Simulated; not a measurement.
RhO2:

```xyz
3
Lattice="0.0000 2.3968 2.3968 2.3968 0.0000 2.3968 2.3968 2.3968 0.0000" Properties=species:S:1:pos:R:3 pbc="T T T"
Rh    0.0000    0.0000    0.0000
O     1.1984    1.1984    1.1984
O     3.5951    3.5951    3.5951
```

The cell comes from a database or a generator and needn't be the stable form of this composition.

* Program: an electronic-structure code
* Task: relaxation of cell and atoms
* Functional: PBEsol
* Potentials or basis: built-in PAW
* Cutoff: 420 eV (not typed: the program's choice for these potentials)
* k mesh: 10 × 10 × 10
* Occupations: fermi-dirac, width 0.05 eV
* Spin: no spin polarisation

At the start: volume 9.18 Å³/atom.

Q: Where does the relaxation end?

A: It ends after 7 steps and the volume is 9.49 Å³/atom (+3.3 %); space group Fm-3m (No. 225, to 0.05 Å).

The path:
```
step  energy change (eV)  largest force (eV/Å)  volume (Å³)
   1              0.0000                0.0000        27.54
   2             -0.0221                0.0000        28.27
   3             -0.0220                0.0000        28.41
   4             -0.0220                0.0000        28.42
   5             -0.0282                0.0000        28.42
   6             -0.0280                0.0000        28.46
   7             -0.0282                0.0000        28.46
```

Final structure:
```xyz
3
Lattice="0.0000 2.4231 2.4231 2.4231 0.0000 2.4231 2.4231 2.4231 0.0000" Properties=species:S:1:pos:R:3 pbc="T T T"
Rh    0.0000    0.0000    0.0000
O     1.2116    1.2116    1.2116
O     3.6347    3.6347    3.6347
```

Caveat: the plane-wave basis is chosen anew once the cell has moved, so the energies of steps on either side of that aren't comparable; the pressure holds a Pulay correction of +0.9 GPa for the finite cutoff; an odd number of electrons without spin polarisation forces a metal; a magnetic or distorted state may lie lower; the PAW data sets come from PBE, with cores solved anew for the run's functional, which leaves a small shift of forces and pressure.

The PBEsol cell relaxation behind this (3 atoms in its input) took 2.5 s of wall time on 2 threads of AMD EPYC 9R45 (Zen 5), with a peak memory of 0.38 GiB. Launch command: `dft run input.yaml --threads 2 --pin off --max-ram 5632MiB --backend cpu --events-out ev --progress --plain --runs-dir out`. The host was shared, and the program was a development build.
